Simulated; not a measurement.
Computed with an electronic-structure code, DFT PBE, scalar-relativistic, plane waves, PAW. All cells share a 420 eV cutoff and Γ-centred k meshes spaced at most about 0.3 Å⁻¹ (about 0.25 or finer for metals, 2π included). No spin polarisation.

These are static total energies at zero pressure.

Compare these two cells of ZnInH3, each relaxed at this level.

1.

```cif
data_structure
_symmetry_space_group_name_H-M 'P4/mmm'
_symmetry_Int_Tables_number 123
_cell_length_a 3.9782
_cell_length_b 3.9782
_cell_length_c 3.6763
_cell_angle_alpha 90.000
_cell_angle_beta 90.000
_cell_angle_gamma 90.000
_cell_volume 58.18
loop_
_atom_site_label
_atom_site_type_symbol
_atom_site_symmetry_multiplicity
_atom_site_Wyckoff_symbol
_atom_site_fract_x
_atom_site_fract_y
_atom_site_fract_z
_atom_site_occupancy
Zn1 Zn 1 a 0.00000 0.00000 0.00000 1
In1 In 1 d 0.50000 0.50000 0.50000 1
H1 H 2 f 0.50000 0.00000 0.00000 1
H2 H 1 b 0.00000 0.00000 0.50000 1
```

2.

```cif
data_structure
_symmetry_space_group_name_H-M 'P42_12'
_symmetry_Int_Tables_number 90
_cell_length_a 5.1016
_cell_length_b 5.1016
_cell_length_c 4.8369
_cell_angle_alpha 90.000
_cell_angle_beta 90.000
_cell_angle_gamma 90.000
_cell_volume 125.89
loop_
_atom_site_label
_atom_site_type_symbol
_atom_site_symmetry_multiplicity
_atom_site_Wyckoff_symbol
_atom_site_fract_x
_atom_site_fract_y
_atom_site_fract_z
_atom_site_occupancy
Zn1 Zn 2 c 0.50000 0.00000 0.04344 1
In1 In 2 b 0.00000 0.00000 0.50000 1
H1 H 4 e 0.78766 0.78766 0.00000 1
H2 H 2 c 0.50000 0.00000 0.39181 1
```

Problem. Which would you expect to be lower, and how large is the difference?

Solution. Cell 2 is lower, by 26 meV/atom. Cell 1 has space group P4/mmm (No. 123), 11.6 Å³/atom and no gap on its mesh; cell 2 has space group P42_12 (No. 90), 12.6 Å³/atom and no gap. Counting H atoms around In and Zn (those within 1.25 times the shortest such distance or 1.15 times the sum of covalent radii, 1.27 where that leaves under three; a plus sign parts nearer from farther groups; the shortest distance is added where it exceeds 1.18 times the sum of covalent radii), cell 1 has Zn 6, In 12 from 2.7 Å and cell 2 has Zn 5, In 4+4+4 from 2.6 Å. The lower one is the more open, so pressure narrows the difference. Even the lower one lies +0.34 eV/atom against the reference forms of the elements (uncorrected), so neither is stable at this level. In cell 1, Zn has 2 H at 1.84 Å and 4 H at 1.99 Å; In is surrounded by 12 H at 2.71–2.81 Å; H on a site of symmetry mmm has 2 Zn at 1.99 Å, 4 In at 2.71 Å and 8 H at 2.71–2.81 Å; 1 more site not described. In cell 2, Zn is surrounded by 1 H at 1.69 Å and 4 H at 1.84 Å; around In lie 4 H at 2.60 Å, 4 H at 2.86 Å and 4 H at 3.19 Å; around H on a site of symmetry 2 lie 2 Zn at 1.84 Å, 6 H at 2.58–2.63 Å and 2 In at 2.86 Å; 1 more site not described. Both come from invented guesses.

The k mesh leaves some 4 meV/atom of noise in the energy of each metallic cell. With hydrogen, zero-point motion can shift such differences by 10 meV/atom or more. Cells relaxed within their symmetry can be saddle points.
